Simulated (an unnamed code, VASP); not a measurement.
# Two plane-wave programs on GaH6

```
CELL_PARAMETERS angstrom
-2.55844 2.55844 2.55844
2.55844 -2.55844 2.55844
2.55844 2.55844 -2.55844
ATOMIC_POSITIONS crystal
Ga 0.00000 0.00000 0.00000
H 0.50000 0.75000 0.25000
H 0.50000 0.25000 0.75000
H 0.25000 0.50000 0.75000
H 0.75000 0.50000 0.25000
H 0.75000 0.25000 0.50000
H 0.25000 0.75000 0.50000
```

Alike in both runs: task relaxation of cell and atoms; functional PBE; k mesh 6 × 6 × 6; occupations gaussian, width 0.1 eV; no spin polarisation.

```csv
,VASP,unnamed code
version,VASP 6.6.1,unnamed code
potentials or method,"VASP PAW PBE potentials, release 64 (Ga_d, H)","scalar-relativistic, plane waves, PAW"
plane-wave cutoff (eV),600,420
valence electrons in the cell,19,19
```

```csv
,VASP,unnamed code,unnamed code less VASP
"gap on the k mesh at the Fermi level, each at its own relaxed structure (eV)",none,none,-
relaxed volume (Å³/atom),5.49,5.46,-0.024
relaxed cell length with the largest relative difference (Å),3.682,3.676,-0.0054
energy change over the relaxation (meV/atom),-259,-259,0.0
```

A gap of «none» marks a metal or a gap that the smearing closes.

Caveats: the volume moved by over 15 %.

Time and hardware:

|  | VASP | unnamed code |
| --- | --- | --- |
| wall time | not given | 8.4 s |
| run on | 1 core | 1 thread |
| processor | Intel Xeon Platinum 8488C (Sapphire Rapids) | Arm Neoverse V1 |
| launch command | `mpirun -np 1 vasp_std > vasp.out` | `dft run input.yaml --threads 1 --pin off --max-ram 2048MiB --backend cpu --events-out ev --progress --plain --runs-dir out` |

Each run was timed once on a shared host, so it is rough. The unnamed code's time covers its whole relaxation, of 7 steps. The unnamed code was a development build. These times show the scale of the cost.
